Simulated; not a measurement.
# Which arrangement of a defect in rocksalt NaI is lowest?

Calculated with an electronic-structure code (density functional theory, PAW, plane waves); no spin–orbit coupling unless a column names it. Supercell I32Na30Sn, charge 0, a = 12.800 Å, b = 12.800 Å, c = 12.800 Å, α = 90.00°, β = 90.00°, γ = 90.00°, the single k point (¼, ¼, ¼) without its symmetry partners. All starts hold the same atoms, so total energies compare directly. Each was relaxed with PBEsol in a fixed cell; other functionals are single points on PBEsol atoms.

Starts (places in fractions of the cell):
- start 1: Sn started on a Na site and a Na vacancy, 7.84 Å apart on the ideal sites at (0.500, 0.500, 0.500; 0.250, 0.250, 0.000)
- start 2: Sn started on a Na site and a Na vacancy, 11.09 Å apart on the ideal sites at (0.500, 0.500, 0.500; 0.000, 0.000, 0.000)
- start 3: Sn started on a Na site and a Na vacancy, 4.53 Å apart on the ideal sites at (0.500, 0.500, 0.500; 0.250, 0.250, 0.500)
- start 4: Sn started on a Na site and a Na vacancy, 6.40 Å apart on the ideal sites at (0.500, 0.500, 0.500; 0.000, 0.500, 0.500)

Question: Which start is likely to end lowest, and by about how much?

Answer: PBEsol: start 4, by 0.06 eV over the next; HSE06: start 4, by 0.06 eV over the next.

| start | PBEsol energy above the lowest (eV) | HSE06 energy above the lowest (eV) | moment (μB; PBEsol, HSE06) | nearest atoms at the end (Å) |
| --- | --- | --- | --- | --- |
| start 1 | 0.18 | 0.19 | 0 (no spin) | I 3.13, I 3.14, I 3.14, I 3.14 |
| start 2 | 0.20 | 0.22 | 0 (no spin) | I 3.14, I 3.14, I 3.14, I 3.14 |
| start 3 | 0.06 | 0.06 | 0 (no spin) | I 3.08, I 3.08, I 3.15, I 3.16 |
| start 4 | 0.00 | 0.00 | 0 (no spin) | I 3.14, I 3.15, I 3.15, I 3.15 |

The functionals agree on the lowest. By HSE06 the Boltzmann weight of the second against the lowest is about 0.5 at 1000 K, before site counts and vibrations. In start 4 the two lie half a cell apart, so each meets a partner on both sides. By HSE06, against the pair started farthest apart (start 2), the nearest (start 3) lies 0.16 eV lower, and the lowest (start 4) binds by 0.22 eV; the far pair isn't yet free of its partner and images.

Nearest atoms count from the first placed atom, else from the first vacant site. Each end is a point of small forces, not tested as a minimum, and a lower structure may exist that no start reached.

Wall times with 63 atoms in the input: PBEsol relaxation (4 runs), 7.8 to 12 s each; HSE06 single point (4 runs), 71 to 83 s each. They ran on one NVIDIA GB300 GPU, with 8 threads of Arm Neoverse V2. Launch command: `dft run in.yaml --threads 8 --pin off --max-ram 118750MiB --runs-dir r --events-out ev --progress --plain --backend cuda --devices 0,`. Each time covers all that its run computed. The hosts were shared, and the program was a development build.
